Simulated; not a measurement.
Computed with an electronic-structure code, DFT PBE, scalar-relativistic, plane waves, PAW. Settings: cutoff 420 eV, Γ-centred meshes spaced at most about 0.3 Å⁻¹, and about 0.25 Å⁻¹ or finer for metals (2π included), Gaussian smearing. No spin polarisation.

These are static total energies at zero pressure.

Problem. Which of these relaxed structures of Sn₂TeO₃ is the lowest in energy?
A.

```cif
data_structure
_symmetry_space_group_name_H-M 'P6/mmm'
_symmetry_Int_Tables_number 191
_cell_length_a 5.8882
_cell_length_b 5.8882
_cell_length_c 3.1047
_cell_angle_alpha 90.000
_cell_angle_beta 90.000
_cell_angle_gamma 120.000
_cell_volume 93.22
loop_
_atom_site_label
_atom_site_type_symbol
_atom_site_symmetry_multiplicity
_atom_site_Wyckoff_symbol
_atom_site_fract_x
_atom_site_fract_y
_atom_site_fract_z
_atom_site_occupancy
Sn1 Sn 2 c 0.33333 0.66667 0.00000 1
Te1 Te 1 a 0.00000 0.00000 0.00000 1
O1 O 3 g 0.50000 0.00000 0.50000 1
```

B.

```cif
data_structure
_symmetry_space_group_name_H-M 'P-4m2'
_symmetry_Int_Tables_number 115
_cell_length_a 3.3713
_cell_length_b 3.3713
_cell_length_c 9.6314
_cell_angle_alpha 90.000
_cell_angle_beta 90.000
_cell_angle_gamma 90.000
_cell_volume 109.47
loop_
_atom_site_label
_atom_site_type_symbol
_atom_site_symmetry_multiplicity
_atom_site_Wyckoff_symbol
_atom_site_fract_x
_atom_site_fract_y
_atom_site_fract_z
_atom_site_occupancy
Sn1 Sn 2 g 0.50000 0.00000 0.64414 1
Te1 Te 1 b 0.50000 0.50000 0.00000 1
O1 O 2 g 0.50000 0.00000 0.41962 1
O2 O 1 a 0.00000 0.00000 0.00000 1
```

C.

```cif
data_structure
_symmetry_space_group_name_H-M 'P4/mmm'
_symmetry_Int_Tables_number 123
_cell_length_a 6.3981
_cell_length_b 6.3981
_cell_length_c 4.0675
_cell_angle_alpha 90.000
_cell_angle_beta 90.000
_cell_angle_gamma 90.000
_cell_volume 166.51
loop_
_atom_site_label
_atom_site_type_symbol
_atom_site_symmetry_multiplicity
_atom_site_Wyckoff_symbol
_atom_site_fract_x
_atom_site_fract_y
_atom_site_fract_z
_atom_site_occupancy
Sn1 Sn 2 e 0.50000 0.00000 0.50000 1
Te1 Te 1 d 0.50000 0.50000 0.50000 1
O1 O 2 f 0.50000 0.00000 0.00000 1
O2 O 1 c 0.50000 0.50000 0.00000 1
```

Solution. B. The next of these, A, lies 103 meV/atom higher. Forms: B P-4m2; A P6/mmm; C P4/mmm. Counting O or Te atoms around Sn (for each partner element, those within 1.25 times its shortest distance or 1.15 times the sum of covalent radii, where it is the nearest in units of that sum or under 1.3; a plus sign parts groups by distance over the sum of covalent radii): B has Sn 1+4; A has Sn 9; C has Sn 2+2. All come from invented guesses. The lowest form computed isn't among them: it has space group P3m1 (No. 156), 21.1 Å³/atom and lies 216 meV/atom below the best shown.

Weakly bound directions are ill-defined at this level, which has no dispersion term (P-4m2), and this can change margins and order among such cells. Spin–orbit coupling, which can matter for Te, is left out. Cells relaxed within their symmetry can be saddle points. Some candidate types were left out of the draw beforehand, so a known form may be missing.
